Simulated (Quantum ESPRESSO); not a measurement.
A run of Quantum ESPRESSO 7.5:

The input pw.in:

```
&CONTROL
  calculation = 'scf'
  prefix = 'pwscf'
  outdir = './tmp'
  pseudo_dir = './pseudo'
  tprnfor = .true.
  tstress = .true.
  disk_io = 'low'
/
&SYSTEM
  ibrav = 0
  nat = 4
  ntyp = 2
  ecutwfc = 55
  ecutrho = 440
  nbnd = 36
  input_dft = 'vdw-df-obk8'
  occupations = 'tetrahedra'
/
&ELECTRONS
  conv_thr = 8d-10
  electron_maxstep = 120
  mixing_beta = 0.5
/
ATOMIC_SPECIES
Y     88.9058 Y_pbe_v1.uspp.F.UPF
Pb   207.2000 Pb.pbe-dn-kjpaw_psl.0.2.2.UPF
CELL_PARAMETERS bohr
   8.4724498290    0.0000000000    0.0000000000
  -4.2362249239    7.3373567871    0.0000000000
   0.0000000000    0.0000000000   14.5169282080
ATOMIC_POSITIONS bohr
Y      0.0000000000    0.0000000000    0.0000000000
Pb     0.0000000000    0.0000000000    7.2584641040
Pb    -0.0000000487    4.8915712159    0.0000000000
Pb     4.2362249537    2.4457855712    0.0000000000
K_POINTS automatic
7 7 4 1 1 1
```

File pp_density.in:

```
&INPUTPP
  prefix = 'pwscf'
  outdir = './tmp'
  filplot = 'density.dat'
  plot_num = 0
/
&PLOT
  nfile = 1
  filepp(1) = 'density.dat'
  iflag = 3
  output_format = 6
  fileout = 'density.cube'
/
```

pp_potential.in

```
&INPUTPP
  prefix = 'pwscf'
  outdir = './tmp'
  filplot = 'potential.dat'
  plot_num = 11
/
&PLOT
  nfile = 1
  filepp(1) = 'potential.dat'
  iflag = 3
  output_format = 6
  fileout = 'potential.cube'
/
```

Contents of pp_potential_ks.in:

```
&INPUTPP
  prefix = 'pwscf'
  outdir = './tmp'
  filplot = 'potential_ks.dat'
  plot_num = 1
/
&PLOT
  nfile = 1
  filepp(1) = 'potential_ks.dat'
  iflag = 3
  output_format = 6
  fileout = 'potential_ks.cube'
/
```

Potentials or basis: SSSP 1.3 efficiency PBE.

The run is started by

```console
$ OMP_NUM_THREADS=1 pw.x -in pw.in > pw.out
$ OMP_NUM_THREADS=1 pp.x -in pp_density.in > pp_density.out
$ OMP_NUM_THREADS=1 pp.x -in pp_potential.in > pp_potential.out
$ OMP_NUM_THREADS=1 pp.x -in pp_potential_ks.in > pp_potential_ks.out
```

Hardware: 1 thread of Intel(R) Xeon(R) Platinum 8488C (Sapphire Rapids) (shared host).

Problem. How long does it take, and how much memory?

Solution. Wall time 9.4 min on 1 thread of Intel(R) Xeon(R) Platinum 8488C (Sapphire Rapids) (shared host), peak memory 0.65 GiB. Counts: scf iterations 14, k pools 1, bands 36, k points 32, g dense 140629.
